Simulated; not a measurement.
An input:

```yaml
crystal:
  lattice:
    - [-2.1113328615, 2.1113328615, 2.1113328615]
    - [2.1113328615, -2.1113328615, 2.1113328615]
    - [2.1113328615, 2.1113328615, -2.1113328615]
  atoms:
    - { symbol: La, position: [0.0, 0.0, 0.0] }
hamiltonian:
  xc: pbesol
  pseudopotentials:
    kind: paw
    paw:
      La: "pseudopotentials/La.paw"
basis:
  ecutwfc: 420
  fft_grid_basis: typed
kpoints:
  mp_grid: { grid: [12, 12, 12], shift: [0, 0, 0] }
magnetization:
  spin_polarized: false
scf:
  occupations: { method: fermi_dirac, width: 0.1 }
  lower_state_search: "off"
output:
  stress: true
```

Terminal output

```
Warning: the record states the generating functional pbe (its physics header spells it `PBE`), which answers neither for hamiltonian.xc's functional nor for the pbesol family's — results may be inconsistent (PPs are generated against a specific XC)
Engine: dft, aarch64-unknown-linux-gnu
Pseudopotentials: kind: paw
Pseudopotential: La, paw, valence charge 11, recommended cutoff 420 eV (normal) 
Functional definition: PBEsol
  exchange = pbesol_x
  correlation = pbesol_c
Crystal: 1 atoms, lattice volume = 37.647 Å³
Basis set: ecut = 420 eV, 683 PW (Γ)
Bands: 10, of which v1, the nominal top of the filled ones, is band 6 counted from 1 (5 counted from 0)
Symmetry: 48 space group operations
Space group: Im-3m (ITA 229), of the structure as read, at distance tolerance 3.4e-5 Å
k-points: 72 of 1728
Non-local potential: La, projectors of the file, l = 0: 3, l = 1: 2, l = 2: 2, l = 3: 3
PAW form: soft (Blöchl's): semilocal exchange-correlation on the pseudo side does not see the compensation charge
PAW frozen core: La, regenerated for the run's functional, and the local potential with it (the file was generated under x = pbe(κ = 0.804, μ = 0.2195149727645171), c = pbe(β = 0.06672455060314922))
PAW one-centre angular grid: La, 590 points (default); XC on 64 Gauss nodes
Initial density: superposition of atomic densities (neutral atoms: chi_scale 0, normalization atom), corrected by the library's trained network
Initial wavefunctions: pseudopotential atomic-orbital guess
Functional: x = pbesol(κ = 0.804, μ = 0.12345679012345678), c = pbesol(β = 0.046)
SCF iter   1: F=—  HF=-6161.164011 eV  |F-HF|=—  |Δ(HF+E_count)|=         —  Δρ=2.32e-3  dr2=1.32e-3  ethr=1.77e-3  ⟨swp⟩=4.0  Hψ=3354  notcnv=0
SCF iter   2: F=—  HF=-6161.164083 eV  |F-HF|=—  |Δ(HF+E_count)|=   7.18e-5  Δρ=1.30e-3  dr2=3.28e-4  ethr=1.20e-5  ⟨swp⟩=2.1  Hψ=1669  notcnv=0
SCF iter   3: F=—  HF=-6161.164330 eV  |F-HF|=—  |Δ(HF+E_count)|=   2.47e-4  Δρ=2.28e-4  dr2=1.04e-5  ethr=2.98e-6  ⟨swp⟩=2.9  Hψ=1234  notcnv=0
SCF iter   4: F=—  HF=-6161.164338 eV  |F-HF|=—  |Δ(HF+E_count)|=   8.63e-6  Δρ=2.76e-5  dr2=1.30e-7  ethr=9.45e-8  ⟨swp⟩=2.7  Hψ=1143  notcnv=0
iter 5 did not close the SCF: its close was put off for the readings that it lacked (scf_convergence_deferred on its scf_iter line)
SCF iter   5: F=-6161.164338 eV  HF=-6161.164338 eV  |F-HF|=3.87e-10  |Δ(HF+E_count)|=   2.53e-8  Δρ=5.43e-6  dr2=1.06e-8  ethr=1.19e-9  ⟨swp⟩=2.1  Hψ=960  notcnv=0
SCF iter   6: F=-6161.164338 eV  HF=-6161.164338 eV  |F-HF|=1.46e-10  |Δ(HF+E_count)|=   1.77e-9  Δρ=1.10e-6  dr2=2.13e-10  ethr=9.61e-11  ⟨swp⟩=2.3  Hψ=2355  notcnv=0
SCF 1 converged in 6 iterations: F = -6161.164338 eV  dr2 = 2.13e-10
SCF converged after 6 iterations
Free energy (F): -6161.164338 eV
Harris-Foulkes:  -6161.164338 eV  (|F-HF|=1.46e-10)
Internal energy: -6161.077949 eV  (E = F + TS)
E sigma→0 (E₀):  -6161.121144 eV
Entropy (-TS):   -0.086389 eV (-86.389 meV/atom)
Fermi energy:    10.719463 eV
--- Per-component energies (eV) ---
  E_band       = -48.515861
  E_kinetic    = 192.580997
  E_local      = -339.981639  (includes V_loc(G=0)·N_el)
  E_nonlocal   = 96.234261
  E_hartree    = 106.829712
  E_xc         = -137.952832
  E_vxc        = -146.723813  (∫ρ·V_xc dr)
  E_paw        = -5328.147372  (= ΣΔE_a)
  E_vpaw       = -64.285077  (= ΣTr[D̂ρ^β])
  E_aug_tail   = -0.000000  (compensation charges beyond the density's cutoff)
  E_ewald      = -750.810586
  E_core_change = 0.169509  (= ΣΔE_core)
  E_smearing   = -0.086389  (= −TS)
  E_closure    = 0.000000  (closes the sum)
  Σ components = -6161.164338   (vs F -6161.164338, Δ=0.00e0)
--- Stress (GPa, compression-positive) ---
       -1.851804      -0.000000       0.000000
       -0.000000      -1.851804       0.000000
       -0.000000      -0.000000      -1.851804
  P = ⅓ Tr σ = -1.8518 GPa (-18.518 kbar)
```

Cost: the PBEsol equation of state behind this needed 1 s (wall time) on 2 threads of Arm Neoverse V1. The host was shared, and the program was a development build.
